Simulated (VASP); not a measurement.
A run of VASP 6.6.1:

INCAR

```
PREC = Accurate
ENCUT = 520
EDIFF = 1E-6
ISMEAR = -1
SIGMA = 0.1
LREAL = False
LASPH = True
NELM = 100
ALGO = Normal
ISIF = 2
LWAVE = False
LCHARG = False
NBANDS = 12
```

KPOINTS

```
Automatic mesh
0
Gamma
  7 7 8
```

The input POSCAR:

```
SiN
1.0
   -0.0713885600      2.0919537900      2.0584088000
    2.0490567500     -0.0229557700      2.0099760200
    1.9978291300      1.9922933900      0.0282718500
N Si
1 1
Direct
    0.4840620000      0.5142630000      0.4992540000
    0.0075300000      0.9957610000      0.9931420000
```

Potentials or basis: VASP PAW LDA potentials, release 64 (N, Si).

Launch:

```sh
$ cat potpaw_LDA.64/N/POTCAR potpaw_LDA.64/Si/POTCAR > POTCAR
$ mpirun -np 1 vasp_std > vasp.out
```

Hardware: 1 thread of Intel(R) Xeon(R) Platinum 8488C (Sapphire Rapids), with other jobs on the host.

Estimate the wall time of this run.

It took 17 s on 1 thread of Intel(R) Xeon(R) Platinum 8488C (Sapphire Rapids), on a shared host, peak memory 0.15 GiB. Counts: scf iterations 11, k points 197.
